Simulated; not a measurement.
Level of theory: DFT PBE, scalar-relativistic, plane waves, PAW. All cells share a 420 eV cutoff and Γ-centred k meshes spaced about 0.3 Å⁻¹ or finer (0.25 for metals, 2π included). No spin polarisation in the final relaxations.

Each of these unrelaxed guesses is relaxed in cell and atoms within its symmetry. A guess keeps its type if space group and coordination stay and the shape of the cell changes little (axis ratios within about 15 %, angles within 6°); the volume may change.

1. SiP5

```cif
data_structure
_symmetry_space_group_name_H-M 'P3m1'
_symmetry_Int_Tables_number 156
_cell_length_a 3.5000
_cell_length_b 3.5000
_cell_length_c 10.3500
_cell_angle_alpha 90.000
_cell_angle_beta 90.000
_cell_angle_gamma 120.000
_cell_volume 109.80
loop_
_atom_site_label
_atom_site_type_symbol
_atom_site_symmetry_multiplicity
_atom_site_Wyckoff_symbol
_atom_site_fract_x
_atom_site_fract_y
_atom_site_fract_z
_atom_site_occupancy
Si1 Si 1 a 0.00000 0.00000 0.22700 1
P1 P 1 b 0.33333 0.66667 0.44000 1
P2 P 1 c 0.66667 0.33333 0.56000 1
P3 P 1 c 0.66667 0.33333 0.10600 1
P4 P 1 a 0.00000 0.00000 0.77300 1
P5 P 1 b 0.33333 0.66667 0.89400 1
```

2. SiP5

```cif
data_structure
_symmetry_space_group_name_H-M 'P2/m'
_symmetry_Int_Tables_number 10
_cell_length_a 4.3118
_cell_length_b 4.1385
_cell_length_c 7.2695
_cell_angle_alpha 90.000
_cell_angle_beta 101.503
_cell_angle_gamma 90.000
_cell_volume 127.11
loop_
_atom_site_label
_atom_site_type_symbol
_atom_site_symmetry_multiplicity
_atom_site_Wyckoff_symbol
_atom_site_fract_x
_atom_site_fract_y
_atom_site_fract_z
_atom_site_occupancy
Si1 Si 1 a 0.00000 0.00000 0.00000 1
P1 P 2 n 0.03784 0.50000 0.32692 1
P2 P 2 m 0.60256 0.00000 0.32162 1
P3 P 1 e 0.50000 0.50000 0.00000 1
```

3. Si5Ge2

```cif
data_structure
_symmetry_space_group_name_H-M 'R3:H'
_symmetry_Int_Tables_number 146
_cell_length_a 6.3563
_cell_length_b 6.3563
_cell_length_c 11.9164
_cell_angle_alpha 90.000
_cell_angle_beta 90.000
_cell_angle_gamma 120.000
_cell_volume 416.96
loop_
_atom_site_label
_atom_site_type_symbol
_atom_site_symmetry_multiplicity
_atom_site_Wyckoff_symbol
_atom_site_fract_x
_atom_site_fract_y
_atom_site_fract_z
_atom_site_occupancy
Si1 Si 3 a 0.33333 0.66667 0.15910 1
Si2 Si 3 a 0.33333 0.66667 0.79162 1
Si3 Si 9 b 0.15408 0.37544 0.98669 1
Ge1 Ge 3 a 0.33333 0.66667 0.59395 1
Ge2 Ge 3 a 0.33333 0.66667 0.38634 1
```

4. Mo2W

```cif
data_structure
_symmetry_space_group_name_H-M 'I4/mmm'
_symmetry_Int_Tables_number 139
_cell_length_a 3.2000
_cell_length_b 3.2000
_cell_length_c 9.6000
_cell_angle_alpha 90.000
_cell_angle_beta 90.000
_cell_angle_gamma 90.000
_cell_volume 98.30
loop_
_atom_site_label
_atom_site_type_symbol
_atom_site_symmetry_multiplicity
_atom_site_Wyckoff_symbol
_atom_site_fract_x
_atom_site_fract_y
_atom_site_fract_z
_atom_site_occupancy
Mo1 Mo 4 e 0.00000 0.00000 0.33333 1
W1 W 2 a 0.00000 0.00000 0.00000 1
```

Problem. Which guesses survive the relaxation?

Solution. Guesses 1 and 4 keep their type.

```csv
guess,kept,start group,end group,V start (Å³/atom),V end,"b/a and c/a, end over start",nearest neighbours start,nearest neighbours end
1,yes,P3m1,P3m1,18.3,16.9,"1.00, 0.96","P 3, Si 3","P 3, Si 3"
2,no,P2/m,P2/m,21.2,15.3,"1.02, 1.26","P 4/9/12, Si 12","P 4/6, Si 6"
3,no,R3,R32,19.9,23.3,-,"Ge 2/5, Si 1/4","Ge 4, Si 4"
4,yes,I4/mmm,I4/mmm,16.4,15.9,"1.00, 1.00","Mo 8, W 8","Mo 8, W 8"
```

Neighbours count within 15 % of an atom's shortest distance; end groups are read at 0.02 Å (0.05 Å in metals).

Weakly bound directions are ill-defined at this level, which has no dispersion term (SiP5 P3m1). These runs have no spin–orbit coupling, which can matter for W. In SiP5 P3m1, SiP5 P2/m an odd number of electrons in the primitive cell allows no gap without spin; a larger cell or a magnetic state could open one. A magnetic state wasn't ruled out in cells without spin, among them SiP5 P3m1, SiP5 P2/m. With atoms moved at random, Si5Ge2 R32 and Mo2W I4/mmm came back. Without a clear test, and held by symmetry: SiP5 P3m1 and SiP5 P2/m.

In counts of neighbours, a slash parts the counts of unlike sites.

Run times: 8 of the runs behind this (PBE cell relaxation; inputs of 3 to 7 atoms) needed 32 s to 4.8 min of wall time each (median 1.9 min), on one thread of Intel Xeon at 2.5 GHz (Skylake/Cascade Lake). Launch command: `dft run input.yaml --threads 1 --pin off --max-ram 2560MiB --backend cpu --events-out ev --progress --plain --runs-dir out`. The hosts were shared with other jobs. The program was a development build.
